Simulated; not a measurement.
**Calculated with an electronic-structure code: CdPSe$_{3}$, relaxation**

The command:

```bash
dft run input.yaml --threads 2 --pin off --max-ram 2560MiB --backend cpu --events-out ev --progress --plain --runs-dir out
```

Input:

```yaml
crystal:
  lattice:
    - [3.266516, 5.657769, 0.0]
    - [-3.266516, 5.657769, 0.0]
    - [-3.266516, 1.885919, 6.81924]
  atoms:
    - { symbol: Cd, position: [0.3291, 0.3418, 0.9873] }
    - { symbol: Cd, position: [0.67128, 0.65744, 0.01394] }
    - { symbol: P, position: [0.0567, 0.8866, 0.17] }
    - { symbol: P, position: [0.9424, 0.1152, 0.8271] }
    - { symbol: Se, position: [0.7651, 0.1362, 0.2603] }
    - { symbol: Se, position: [0.0987, 0.5048, 0.2603] }
    - { symbol: Se, position: [0.3965, 0.8384, 0.2603] }
    - { symbol: Se, position: [0.2303, 0.8648, 0.7413] }
    - { symbol: Se, position: [0.9049, 0.489, 0.7413] }
    - { symbol: Se, position: [0.6061, 0.1636, 0.7413] }
  symmetry: { tolerance: 0.0003 }
kpoints:
  mp_grid: { grid: [4, 4, 4], shift: [0, 0, 0] }
magnetization:
  spin_polarized: false
scf:
  occupations: { method: methfessel_paxton, width: 0.0223 }
  lower_state_search: "off"
hamiltonian:
  pseudopotentials: { kind: paw }
  xc: r2scan
basis:
  ecutwfc: 500
  fft_grid_basis: typed
relax:
  max_steps: 80
  cell: { p_target: 5.0 }
output:
  forces: true
  stress: true
  eigenvalues: true
  bader: false
  populations: true
  elf: true
  write_potential: true
  volumetric_format: npy
  dos:
    e_range: [-12, 8]
    de: 0.05
    projected: { site_lists: { Cd: [Cd], P: [P], Se: [Se] } }
  write_density: true
checkpoint:
  read: saved_state
```

Origin of the cell: a known structure type with other elements, at an estimated volume, so it need not be a known compound.

The saved state is a converged single point of the same cell.

Steps («new basis» is an SCF on plane waves selected anew at the same cell):

```json
{"step": "1", "ΔH (meV/atom)": "0.0", "max force component (eV/Å)": "1.535", "P (GPa)": "2.31", "volume (Å³)": "252.06", "SCF iterations": "6", "step was": "accepted"}
{"step": "2", "ΔH (meV/atom)": "-49.2", "max force component (eV/Å)": "0.343", "P (GPa)": "7.76", "volume (Å³)": "218.54", "SCF iterations": "7", "step was": "accepted"}
{"step": "3", "ΔH (meV/atom)": "-59.7", "max force component (eV/Å)": "0.133", "P (GPa)": "5.76", "volume (Å³)": "222.21", "SCF iterations": "7", "step was": "accepted"}
{"step": "4", "ΔH (meV/atom)": "-62.0", "max force component (eV/Å)": "0.085", "P (GPa)": "5.51", "volume (Å³)": "222.80", "SCF iterations": "7", "step was": "accepted"}
{"step": "5", "ΔH (meV/atom)": "-63.0", "max force component (eV/Å)": "0.137", "P (GPa)": "5.00", "volume (Å³)": "223.85", "SCF iterations": "7", "step was": "accepted"}
{"step": "6", "ΔH (meV/atom)": "-62.2", "max force component (eV/Å)": "0.161", "P (GPa)": "4.45", "volume (Å³)": "225.40", "SCF iterations": "7", "step was": "rejected"}
{"step": "7", "ΔH (meV/atom)": "-63.4", "max force component (eV/Å)": "0.004", "P (GPa)": "5.00", "volume (Å³)": "224.04", "SCF iterations": "10", "step was": "accepted"}
{"step": "8", "ΔH (meV/atom)": "-63.1", "max force component (eV/Å)": "0.004", "P (GPa)": "4.99", "volume (Å³)": "224.04", "SCF iterations": "6", "step was": "new basis"}
```

Before:

Space group R3 (No. 146); the run's cell has a = 6.533 Å, b = 6.533 Å, c = 7.793 Å, α = 65.22°, β = 90.00°, γ = 60.00°. Shortest distances: P–Se 2.12 Å, P–P 2.34 Å, Cd–Se 2.84 Å, Se–Se 3.53 Å.

After:

Space group R-3 (No. 148); the run's cell has a = 6.396 Å, b = 6.396 Å, c = 7.323 Å, α = 64.11°, β = 90.00°, γ = 60.00°. Shortest distances: P–Se 2.18 Å, P–P 2.24 Å, Cd–Se 2.76 Å, Se–Se 3.49 Å.

```yaml
crystal:
  lattice:
    - [3.19791, 5.53895, 0.00000]
    - [-3.19791, 5.53895, 0.00000]
    - [-3.19791, 1.84631, 6.32426]
  atoms:
    - { symbol: Cd, position: [0.32406, 0.35188, 0.97219] }
    - { symbol: Cd, position: [0.67615, 0.64771, 0.02844] }
    - { symbol: P, position: [0.05905, 0.88189, 0.17716] }
    - { symbol: P, position: [0.94116, 0.11769, 0.82347] }
    - { symbol: Se, position: [0.75699, 0.12935, 0.27785] }
    - { symbol: Se, position: [0.11365, 0.47914, 0.27785] }
    - { symbol: Se, position: [0.40721, 0.83580, 0.27785] }
    - { symbol: Se, position: [0.24322, 0.87023, 0.72278] }
    - { symbol: Se, position: [0.88655, 0.52044, 0.72278] }
    - { symbol: Se, position: [0.59300, 0.16378, 0.72278] }
```

```
Enthalpy lowered by     : 63.1 meV/atom
Volume change           : -11.11 %
Final pressure          : 4.99 GPa
Relaxation steps listed : 8
```

Caveats: the relaxation held the start's symmetry, so the end may be a saddle point.

It ran for 580 s of wall time on 2 CPU thread(s) of a shared host, from a saved density.
